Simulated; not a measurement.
**Al$_{3}$InSb$_{4}$ (P-43m) at 2 levels of theory**

One geometry, relaxed with PBE; plane waves with PAW potentials, scalar-relativistic unless the row names spin-orbit coupling. No spin polarisation but for the spin–orbit row. Gaps are the least over mesh and band path; pressure is positive in compression.

```cif
data_structure
_symmetry_space_group_name_H-M 'P-43m'
_symmetry_Int_Tables_number 215
_cell_length_a 6.3234
_cell_length_b 6.3234
_cell_length_c 6.3234
_cell_angle_alpha 90.000
_cell_angle_beta 90.000
_cell_angle_gamma 90.000
_cell_volume 252.84
loop_
_atom_site_label
_atom_site_type_symbol
_atom_site_symmetry_multiplicity
_atom_site_Wyckoff_symbol
_atom_site_fract_x
_atom_site_fract_y
_atom_site_fract_z
_atom_site_occupancy
Al1 Al 3 c 0.50000 0.50000 0.00000 1
In1 In 1 a 0.00000 0.00000 0.00000 1
Sb1 Sb 4 e 0.74134 0.74134 0.74134 1
```

```
level  cutoff (eV)  k mesh  gap (eV)  pressure (GPa)
  PBE          420   4×4×4      0.79             0.0
```

What comes out on the same cell with PBE with spin-orbit coupling?

```tsv
level	cutoff (eV)	k mesh	gap (eV)	pressure (GPa)
PBE with spin-orbit coupling	420	4×4×4	0.58	-0.1
```

Spin-orbit coupling matters for the bands of heavy elements and enters only rows that name it.

The structure comes from a generated guess; another structure or a mixture of phases may lie lower.

Wall-clock times with 8 atoms in the input, where recorded: PBE cell relaxation, 14 s; PBE single point, 1.9 min; PBE single point with spin-orbit coupling, 2.7 min. They ran on one thread of AMD EPYC 9R45 (Zen 5). The times give a sense of scale, and aren't a controlled comparison. The hosts were shared, so the times are rough. The program was a development build.
